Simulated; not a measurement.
# Energy ranking of HoNbTe3 structures

The calculation used DFT PBE, scalar-relativistic, plane waves, PAW, and for the lanthanide a 4f-in-core norm-conserving potential. Settings: cutoff 690 eV, Γ-centred meshes spaced at most about 0.3 Å⁻¹, and about 0.25 Å⁻¹ or finer for metals (2π included), Gaussian smearing. Spin is collinear in cells that carry moments; the others ran without spin or lost their moments.

The zero of energy is the elements' standard structures at the same level; no fitted shifts are applied.

These are static total energies at zero pressure. Larger cells and other orderings weren't all tried, so the list isn't exhaustive. Spin–orbit coupling, which can matter for Te, is left out. The reference form of Te is held partly by dispersion forces, which this level lacks. The magnetic state reached may not be the lowest.

Invented guesses were relaxed alike, and ends that match in structure, energy and magnetic state were merged. ΔE counts from the first row. Coordination counts Te atoms around Ho and Nb (those within 1.25 times the shortest such distance or 1.15 times the sum of covalent radii, 1.27 where that leaves under three; a plus sign parts nearer from farther groups; the shortest distance is added where it exceeds 1.18 times the sum of covalent radii). The ends were matched against large subsets of the Crystallography Open Database and the Materials Project, so a missing match doesn't prove that a structure is unreported.

| # | reached from | type and space group | atoms | Å³/atom | coordination | ΔE (meV/atom) | gap on mesh (eV) | moments | in databases |
| --- | --- | --- | --- | --- | --- | --- | --- | --- | --- |
| 1 | BaVSe3 type (P6_3/mmc) | P6_3/mmc (No. 194) | 10 | 28.6 | Ho 6+6, Nb 6 | 0 | 0.00 | none | no match |
| 2 | random cell | P4/mmm (No. 123) | 5 | 29.5 | Ho 4+2, Nb 8 | 45 | 0.00 | parallel, 0.6 μB | no match |
| 3 | SrZrO3 type (Pm-3m) | cubic perovskite, Pm-3m (No. 221) | 5 | 31.8 | Ho 12, Nb 6 | 327 | 0.00 | parallel, 0.2 μB | no match |
| 4 | Ho3InN type (Pm-3m) | cubic perovskite, Pm-3m (No. 221) | 5 | 37.6 | Ho 6, Nb 12 from 4.0 Å | 852 | 0.00 | parallel, 3.2 μB, with smaller opposite ones on Te | no match |

The lowest: Space group P6_3/mmc (No. 194), hexagonal, a = 7.743 Å, c = 5.499 Å. Ho is surrounded by 6 Te at 3.38 Å and 6 Te at 3.88 Å; Nb is surrounded by 2 Nb at 2.75 Å and 6 Te at 2.85 Å; Te is surrounded by 2 Nb at 2.85 Å, 2 Ho at 3.38 Å, 2 Te at 3.42 Å, 4 Te at 3.71 Å and 2 Ho at 3.88 Å. Its energy over the elements is −0.39 eV/atom. A negative formation energy is needed for stability but isn't enough: competing phases decide. An observed structure of this formula, if there is one, may be missing.

```xyz
10
Lattice="7.7432 0.0000 0.0000 -3.8716 6.7058 0.0000 0.0000 0.0000 5.4989" Properties=species:S:1:pos:R:3 pbc="T T T"
Ho    0.0000    4.4706    4.1241
Ho    3.8716    2.2353    1.3747
Nb    0.0000    0.0000    0.0000
Nb    0.0000    0.0000    2.7494
Te    0.0000    2.4974    1.3747
Te    5.5804    1.2487    4.1241
Te    1.7088    5.4571    1.3747
Te    3.8716    4.2085    4.1241
Te   -1.7088    5.4571    1.3747
Te    2.1628    1.2487    4.1241
```

The second: Space group P4/mmm (No. 123), tetragonal, a = 3.922 Å, c = 9.591 Å. Ho has 4 Te at 2.77 Å and 2 Te at 3.19 Å; Nb is surrounded by 8 Te at 3.21 Å; around Te on a site of symmetry 4mm lie 1 Ho at 3.19 Å, 4 Nb at 3.21 Å and 1 Te at 3.22 Å; around Te on a site of symmetry 4/mmm lie 4 Ho at 2.77 Å. Counting Te atoms around Ho and Nb, the first has Ho 6+6, Nb 6 and the second has Ho 4+2, Nb 8. Cells relaxed within their symmetry can be saddle points.

Space group P4/mmm (No. 123). a = 3.922 Å, b = 3.922 Å, c = 9.591 Å, α = 90.00°, β = 90.00°, γ = 90.00°
```tsv
atom	site	symmetry	x	y	z
Ho	1c	4/mmm	0.5000	0.5000	0.0000
Nb	1b	4/mmm	0.0000	0.0000	0.5000
Te	2h	4mm	0.5000	0.5000	0.3321
Te	1a	4/mmm	0.0000	0.0000	0.0000
```

Some types were kept out of the candidates beforehand, so the set may lack a known form.

The lanthanide is trivalent by construction, without f bands, f moments or other valences. The reference runs of the other elements, and any phases without the lanthanide, used 420 eV, which shifts energies against them by under 10 meV/atom. The lanthanide's reference is the lowest of its hcp, dhcp and fcc cells.
